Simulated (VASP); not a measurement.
**Cutoff convergence: LaN**

System: LaN (rock salt type, first atom moved by 0.06 Å along [111]), 2 atoms in the cell.

```
La N
1.0
     0.00000    2.66000    2.66000
     2.66000    0.00000    2.66000
     2.66000    2.66000    0.00000
La N
1 1
Direct
  0.00651 0.00651 0.00651
  0.50000 0.50000 0.50000
```

Theory: HSE06, plane waves, standard recommended PAW potentials (VASP 6.6.1).

Orbitals from an earlier step on the same cell; potentials La N; PREC = Normal; HFSCREEN = 0.208; HFRCUT = 0; PRECFOCK = Fast; k-mesh 4×4×4 Γ-centred; Fermi–Dirac smearing of 0.05 eV; no spin polarisation; no spin–orbit coupling.

```tsv
cutoff (eV)	E − E(top) (meV/atom)	pressure at fixed basis (GPa)	rms force change (meV/Å)
360	1.8	-6.64	0.2
400	-1.5	-4.41	0.3
460	-0.9	-2.89	0.7
520	0.0	-2.53	0.0
```

Against the 520 eV run, total energies lie within 1 meV/atom from 460 eV on. Forces lie within 20 meV/Å (rms) from 360 eV on. The pressure at a fixed basis moves by -4.10 GPa at 360 eV.

Where the force pushes the moved atom further off its site, the soft mode may be real or faked by the k-mesh. The k-mesh is modest, so these values aren't fully converged in k. Potentials made with PBE were used with another functional.

TOTEN holds a cutoff-dependent correction for the basis error of the free atoms, and the grids can change too, so it isn't variational and can rise with the cutoff.

Time and hardware: 4 timed runs behind this (inputs of 2 atoms) took 66 s to 2.8 min of wall time each, on one MPI rank (processor not recorded). Launch command: `vasp_std`. The hosts were shared, so the times are rough.
